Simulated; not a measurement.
Theory: DFT PBE, scalar-relativistic, plane waves, PAW. All cells share a 420 eV cutoff and Γ-centred k meshes spaced at most about 0.3 Å⁻¹ (about 0.25 or finer for metals, 2π included). No spin polarisation.

Temperature and zero-point effects are left out.

Two relaxed structures of Pd2PtS3:

A.

Space group P4/mmm (No. 123). a = 3.115 Å, b = 3.115 Å, c = 9.336 Å, α = 90.00°, β = 90.00°, γ = 90.00°
```csv
atom,site,symmetry,x,y,z
Pd,2h,4mm,0.5000,0.5000,0.8349
Pt,1d,4/mmm,0.5000,0.5000,0.5000
S,1a,4/mmm,0.0000,0.0000,0.0000
S,2g,4mm,0.0000,0.0000,0.6649
```

B.

Space group P6/mmm (No. 191). a = 4.891 Å, b = 4.891 Å, c = 4.678 Å, α = 90.00°, β = 90.00°, γ = 120.00°
```json
{"atom": "Pd", "site": "2d", "symmetry": "-6m2", "x": "0.3333", "y": "0.6667", "z": "0.5000"}
{"atom": "Pt", "site": "1b", "symmetry": "6/mmm", "x": "0.0000", "y": "0.0000", "z": "0.5000"}
{"atom": "S", "site": "2c", "symmetry": "-6m2", "x": "0.3333", "y": "0.6667", "z": "0.0000"}
{"atom": "S", "site": "1a", "symmetry": "6/mmm", "x": "0.0000", "y": "0.0000", "z": "0.0000"}
```

Problem. Which form is favoured at zero pressure, and by what margin per atom?

Solution. A is lower, by 42 meV/atom. A has Pd and Pt ordered on caesium chloride sites, space group P4/mmm (No. 123), 15.1 Å³/atom and no gap on its mesh; B has space group P6/mmm (No. 191), 16.1 Å³/atom and no gap. Counting S atoms around Pd and Pt (those within 1.25 times the shortest such distance or 1.15 times the sum of covalent radii), A has Pd 8, Pt 8 and B has Pd 2, Pt 2. The denser one is the lower, and pressure would at first widen the difference. Even the lower one lies +0.19 eV/atom against the reference forms of the elements (uncorrected), so neither is stable at this level. Both come from invented guesses.

These runs have no spin–orbit coupling, which can matter for Pt. Cells relaxed within their symmetry can be saddle points.
